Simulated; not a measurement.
Elements on the sites of an ideal fcc lattice, at a guessed lattice constant:

```
CELL_PARAMETERS angstrom
-3.85524 -3.85524 0.00000
0.00000 3.85524 3.85524
-3.85524 3.85524 -3.85524
ATOMIC_POSITIONS crystal
Ru 0.83333 0.16667 0.66667
Ru 0.33333 0.16667 0.66667
Ru 0.83333 0.66667 0.66667
Ru 0.66667 0.83333 0.33333
Rh 0.33333 0.66667 0.66667
Pd 0.00000 0.00000 0.00000
Pd 0.50000 0.50000 0.00000
Os 0.16667 0.33333 0.33333
Os 0.16667 0.83333 0.33333
Ir 0.50000 0.00000 0.00000
Ir 0.66667 0.33333 0.33333
Ir 0.00000 0.50000 0.00000
```

Cell and atoms were relaxed without symmetry on coarser meshes and computed once more. Computed with DFT r2SCAN, scalar-relativistic, plane waves, PAW.

Settings: cutoff 500 eV, Γ-centred mesh 7×7×5 on the computed 12-atom cell, Gaussian smearing of 0.10 eV; no spin polarisation.

The relaxation ran on 3×3×2 (shifted) and then 5×5×3 k points with a smearing of 0.1 eV, from sites shaken by 0.02 Å.

Q: What does the relaxation give?

A: A volume of 14.00 Å³/atom and no gap on the mesh. It lies 0.11 eV/atom above the elements' standard states (static lattices, no corrections for gases). The atoms leave their sites by 0.05 Å (root mean square) and 0.07 Å at most, and the cell stretches by up to 0.2 % at fixed volume.

```yaml
crystal:
  lattice:
    - [-3.82183, -3.82533, 0.00404]
    - [-0.00321, 3.82449, 3.81732]
    - [-3.83047, 3.83798, -3.82767]
  atoms:
    - { symbol: Ru, position: [0.83619, 0.17022, 0.65790] }
    - { symbol: Ru, position: [0.33499, 0.16433, 0.65717] }
    - { symbol: Ru, position: [0.83965, 0.66807, 0.65762] }
    - { symbol: Ru, position: [0.66965, 0.83758, 0.34228] }
    - { symbol: Rh, position: [0.33416, 0.66967, 0.66063] }
    - { symbol: Pd, position: [0.00120, 0.00153, 0.99968] }
    - { symbol: Pd, position: [0.50104, 0.50181, 0.99978] }
    - { symbol: Os, position: [0.16519, 0.33377, 0.34305] }
    - { symbol: Os, position: [0.16961, 0.83430, 0.34157] }
    - { symbol: Ir, position: [0.50020, 0.00181, 0.00069] }
    - { symbol: Ir, position: [0.67018, 0.33246, 0.34025] }
    - { symbol: Ir, position: [0.00122, 0.50119, 0.00052] }
```

The final mesh leaves forces up to 0.15 eV/Å and stresses up to 0.4 GPa: the relaxation ran on a coarser mesh, so the cell's shape, its bonds and its energy belong partly to that mesh.

Spin-orbit coupling is left out, which matters for the bands of heavy elements. Spin polarisation was left out, and a magnetic state may lie lower.

Cost: 2 runs of about 18 core-minutes in all (earlier runs that led there not counted), on Arm Neoverse V2 (shared hosts).